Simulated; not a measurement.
**CsCl-type GdRh**

Method: PBEsol, scalar-relativistic; collinear spin; PAW, 420 eV, Γ-centred 10×10×10 mesh, 0.05 eV Gaussian smearing. The datasets are the program's generated set soft_2.

```
CELL_PARAMETERS angstrom
3.40498 0.00000 0.00000
0.00000 3.40498 0.00000
0.00000 0.00000 3.40498
ATOMIC_POSITIONS crystal
Gd 0.00000 0.00000 0.00000
Rh 0.50000 0.50000 0.50000
```

The start was a prototype's sites filled with these elements; the Crystallography Open Database holds the compound in this structure.

Magnetic state: ferromagnetic, site spin moments Gd 6.95; Rh -0.12 μB.

The run above is the reference. The same cell was run again with other input settings; several of them aren't fit for production, so the rows show the settings' effect and aren't properties of the material.

| keys changed | outcome | ΔE (meV/atom) | P (GPa) | gap on the mesh (eV) | cell moment (μB) | largest force component (eV/Å) | SCF iterations | rough core-seconds | new warnings |
| --- | --- | --- | --- | --- | --- | --- | --- | --- | --- |
| none (reference) | converged | 0.0 | 0.0 | metal | 6.98 | 0.000 | – | – | – |
| hamiltonian.xc: "pbesol" → "revpbe"; scf.occupations.width: 0.05 → null; scf.occupations.method: "gaussian" → "tetrahedron_uncorrected" | converged | – | 8.2 | metal | 7.02 | 0.000 | 15 | 20 | band table not solved further |
| scf.eigensolver.kind: "davidson" | converged | 0.0 | 0.0 | metal | 6.98 | 0.000 | 13 | 21 | – |
| scf.algorithm: "direct_min" | converged | 0.0 | 0.0 | metal | 6.98 | 0.000 | 9 | 80 | – |

ΔE is the energy with the smearing extrapolated to zero. It is left out where the change alters the Hamiltonian or the spin treatment. The varied runs start from atomic densities (corrected by the program's trained start where that serves), with the default search for lower states unless a row changes it, while the reference went on from a saved state, so a magnet may end in another state whatever the setting.

Question: What happens with these changes: basis.ecutwfc: 420 → "14.7 Ry"; hamiltonian.dispersion: "d4"?

Answer: outcome converged, P (GPa) 6.6, gap on the mesh (eV) metal, cell moment (μB) 6.59, largest force component (eV/Å) 0.000, SCF iterations 12, rough core-seconds 10, new warnings cutoff below recommended.

In «basis.ecutwfc: 420 → "14.7 Ry"; hamiltonian.dispersion: "d4"» the pressure rises though a dispersion correction pulls inward, so the other changes outweigh it.

2 further runs (cut off, refused for memory, with changed atoms or starts, or in doubt) are left out.

Of the reference: Without a U the 4f levels of Gd lie too near the Fermi level, so their share of the states there, and what hangs on it, is overstated. These numbers lack spin–orbit coupling. Site moments are of spin, integrated over atomic spheres. Only parallel moments were tried, so the real magnetic order may be another.
